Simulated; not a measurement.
Level of theory: DFT PBE, scalar-relativistic, plane waves, PAW. Several structures of BeB were relaxed, and the powder pattern of one of them was computed from 10° to 70° in 2θ (λ = 1.5406 Å; lines under 1 % are left out).

Cu Kα1 powder pattern (kinematic, no thermal factors).
2θ (°) (relative intensity): 37.49 (3), 54.07 (100)

**Question.** Which structure gives it?
1. Space group R3m (No. 160), trigonal, a = 2.298 Å, c = 10.065 Å. Be is surrounded by 4 B at 1.88–1.98 Å and 6 Be at 2.30 Å; around B lie 4 Be at 1.88–1.98 Å and 6 B at 2.30 Å.
2. Space group P-6m2 (No. 187), hexagonal, a = 3.118 Å, c = 1.828 Å. Be is surrounded by 2 Be at 1.83 Å and 6 B at 2.02 Å; B is surrounded by 2 B at 1.83 Å and 6 Be at 2.02 Å.
3. Space group Pm-3m (No. 221), cubic, a = 2.397 Å. Around Be lie 8 B at 2.08 Å and 6 Be at 2.40 Å; around B lie 8 Be at 2.08 Å and 6 B at 2.40 Å.

**Answer.** 3. Its strongest line, at 2θ = 54.07°, has d = λ/(2 sin θ) = 1.695 Å and is the (1 1 0) reflection of the conventional Pm-3m cell with a = 2.397 Å. The others have their strongest lines at 46.5° (1); 33.1° (2).

The cells needn't be stable.
